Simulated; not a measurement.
# Polymorphs of Al3In2N5

Level of theory: DFT PBE, scalar-relativistic, plane waves, PAW. Settings: cutoff 420 eV, Γ-centred meshes spaced at most about 0.3 Å⁻¹ (2π included), Gaussian smearing. No spin polarisation.

Energies over the elements count from the elements' standard structures at the same level (N₂ as a molecule), with no fitted energy shifts.

All energies are static (0 K, no zero-point motion). Larger cells and other orderings weren't all tried, so the list isn't exhaustive. Kohn–Sham gaps at this level usually fall short of measured ones.

Invented guesses were relaxed alike, and ends that match in structure were merged. ΔE counts from the first row. Coordination counts N atoms around Al and In (those within 1.25 times the shortest such distance or 1.15 times the sum of covalent radii, 1.27 where that leaves under three; a plus sign parts nearer from farther groups; a slash parts the counts of unlike sites). The ends were matched against large subsets of the Crystallography Open Database and the Materials Project, so a missing match doesn't prove that a structure is unreported.

```csv
#,reached from,type and space group,atoms,Å³/atom,coordination,ΔE (meV/atom),gap on mesh (eV),in databases
1,Al and In ordered on zinc blende sites,I-4m2 (No. 119),10,12.6,"Al 4, In 4",0,1.35,no match
2,Al and In ordered on rock salt sites,R-3m (No. 166),10,10.3,"Al 6, In 6",262,2.11,no match
3,Al and In ordered on rock salt sites,I4/mmm (No. 139),10,10.5,"Al 1+5/6, In 6",369,1.72,no match
```

The lowest: Space group I-4m2 (No. 119), tetragonal, a = 3.283 Å, c = 23.369 Å. Around Al on a site of symmetry 2mm lie 4 N at 1.93–1.94 Å; Al on a site of symmetry -4m2 is surrounded by 4 N at 1.93 Å; In has 4 N at 2.16 Å; N on a site of symmetry -4m2 is surrounded by 4 Al at 1.94 Å; N on a site of symmetry 2mm has 2 Al at 1.93 Å and 2 In at 2.16 Å; 1 more site not described. Its energy over the elements is −0.696 eV/atom. Whether it is stable depends on the other phases of the system, which aren't compared here. An observed structure of this formula, if there is one, may be missing.

```
Al In N
1.0
    -1.64170    1.64170   11.68467
     1.64170   -1.64170   11.68467
     1.64170    1.64170  -11.68467
Al In N
3 2 5
Cartesian
  0.0000 0.0000 16.4974
  0.0000 0.0000 6.8719
  0.0000 0.0000 11.6847
  0.0000 0.0000 20.9609
  0.0000 0.0000 2.4084
  1.6417 0.0000 5.8423
  0.0000 1.6417 7.8791
  1.6417 0.0000 10.6750
  1.6417 0.0000 1.0096
  0.0000 1.6417 3.8056
```

The second: Space group R-3m (No. 166), trigonal, a = 3.058 Å, c = 37.991 Å. Around Al on a site of symmetry -3m lie 6 N at 2.09 Å; around Al on a site of symmetry 3m lie 6 N at 2.08–2.12 Å; In has 6 N at 2.30 Å; N on a site of symmetry 3m has 3 Al at 2.08 Å and 3 In at 2.30 Å; 2 more sites not described. Counting N atoms around Al and In, the first has Al 4, In 4 and the second has Al 6, In 6. Shaken at random and relaxed again, row 2 came back. Cells without such a test can be saddle points. Some types were kept out of the candidates beforehand, so the set may lack a known form.
